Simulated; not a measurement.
Relaxing P₃Ir

Computed with an electronic-structure code, DFT PBE, scalar-relativistic, plane waves, PAW. Cutoff 420 eV, Γ-centred k mesh, Gaussian smearing, no spin polarisation in the final step.

The start puts P₃Ir on the sites of a reported GeP3 cell (R-3m, No. 166), with Ir in place of Ge, at a guessed volume.

```
P Ir
1.0
     3.44484    1.98888    3.23539
    -3.44484    1.98888    3.23539
     0.00000   -3.97776    3.23539
P Ir
6 2
Direct
  0.79700 0.25200 0.79700
  0.79700 0.79700 0.25200
  0.25200 0.79700 0.79700
  0.20300 0.74800 0.20300
  0.74800 0.20300 0.20300
  0.20300 0.20300 0.74800
  0.26900 0.26900 0.26900
  0.73100 0.73100 0.73100
```

Cell and atoms relax at zero pressure; the relaxation can't lower the symmetry of the start. After a coarse first stage the cell is made exact in the group found at 0.06 Å.

Formation energies are uncorrected and refer to the elements' standard structures at the same level.

Problem. Describe the relaxed structure.

Solution. It keeps R-3m (No. 166). Conventional cell: a = 6.885 Å, c = 8.860 Å. Around P lie 2 P at 2.20 Å, 1 Ir at 2.38 Å, 1 Ir at 2.61 Å and 2 P at 2.78 Å; around Ir lie 3 P at 2.38 Å and 3 P at 2.61 Å.

```cif
data_structure
_symmetry_space_group_name_H-M 'R-3m:H'
_symmetry_Int_Tables_number 166
_cell_length_a 6.8846
_cell_length_b 6.8846
_cell_length_c 8.8595
_cell_angle_alpha 90.000
_cell_angle_beta 90.000
_cell_angle_gamma 120.000
_cell_volume 363.67
loop_
_atom_site_label
_atom_site_type_symbol
_atom_site_symmetry_multiplicity
_atom_site_Wyckoff_symbol
_atom_site_fract_x
_atom_site_fract_y
_atom_site_fract_z
_atom_site_occupancy
P1 P 18 h 0.50646 0.49354 0.27162 1
Ir1 Ir 6 c 0.33333 0.66667 0.92881 1
```

Problem. What are its volume, energy, density and gap?

Solution. The volume per atom is 15.15 Å³. The density is 7.81 g/cm³. The energy over the elements is -0.15 eV/atom. The gap on the 12×12×12 mesh is 0 eV (a metal).

The final run used a 12×12×12 mesh on its 8-atom cell and 0.10 eV smearing. For metals, differences of a few meV/atom aren't resolved. Spin–orbit coupling is left out. A structure relaxed within its symmetry needn't be a true minimum.

Cost: 4 runs of about 6 core-minutes in all, on Arm Neoverse V1 (shared hosts).